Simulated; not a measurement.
Level of theory: DFT PBE, scalar-relativistic, plane waves, PAW. All cells share a 420 eV cutoff and Γ-centred k meshes spaced at most about 0.3 Å⁻¹ (about 0.25 or finer for metals, 2π included). No spin polarisation.

All energies are static (0 K, no zero-point motion).

Compare these two cells of MgNb2O5, each relaxed at this level.

A. Space group C2/m (No. 12), monoclinic, a = 7.652 Å, b = 3.083 Å, c = 7.405 Å, β = 101.3°. Around Mg lie 4 O at 2.11 Å, 2 O at 2.69 Å and 2 Nb at 2.96 Å; around Nb lie 2 O at 2.01 Å, 6 O at 2.19–2.27 Å, 1 Nb at 2.58 Å and 1 Mg at 2.96 Å; O on a site of symmetry m is surrounded by 4 Nb at 2.19–2.27 Å, 4 O at 2.42–2.53 Å, 1 Mg at 2.69 Å and 4 O at 2.73–2.83 Å; O on a second site of symmetry m is surrounded by 2 Mg at 2.11 Å, 2 Nb at 2.23 Å, 2 O at 2.53–2.61 Å and 3 O at 2.83–2.88 Å; O on a site of symmetry 2/m is surrounded by 4 Nb at 2.01 Å and 8 O at 2.42–2.61 Å.

B. Space group Pmmn (No. 59), orthorhombic, a = 3.586 Å, b = 12.160 Å, c = 4.901 Å. Mg is surrounded by 2 O at 2.17 Å, 2 O at 2.30 Å, 4 O at 2.53 Å and 4 Nb at 3.31 Å; Nb is surrounded by 1 O at 1.79 Å, 3 O at 2.00–2.07 Å, 1 O at 2.24 Å, 2 Nb at 2.93 Å, 1 O at 3.24 Å and 2 Mg at 3.31 Å; O on a site of symmetry m has 1 Nb at 1.79 Å and 2 Mg at 2.53 Å; around O on a site of symmetry mm2 lie 2 Nb at 2.07 Å and 2 Mg at 2.17 Å; O on a second site of symmetry m has 2 Nb at 2.00 Å, 1 Nb at 2.24 Å and 1 Mg at 2.30 Å.

Question: Which is lower in energy, and by how much?

Answer: B is lower, by 104 meV/atom. A has space group C2/m (No. 12), 10.7 Å³/atom and a gap of 0.78 eV on its mesh; B has space group Pmmn (No. 59), 13.4 Å³/atom and no gap. Counting O atoms around Mg and Nb (those within 1.25 times the shortest such distance or 1.15 times the sum of covalent radii, 1.27 where that leaves under three; a plus sign parts nearer from farther groups), A has Mg 4, Nb 2+6 and B has Mg 4+4, Nb 1+4. The lower one is the more open, so pressure narrows the difference. Both come from invented guesses. The lowest form computed isn't among them: it has space group Cmcm (No. 63), 12.5 Å³/atom and lies 159 meV/atom below the best shown.

Kohn–Sham gaps at this level usually fall short of measured ones. A magnetic state wasn't ruled out in cells without spin, among them Pmmn. Cells relaxed within their symmetry can be saddle points. Some structure types and database cells were kept out of the candidates from the start, so a known form may be missing.
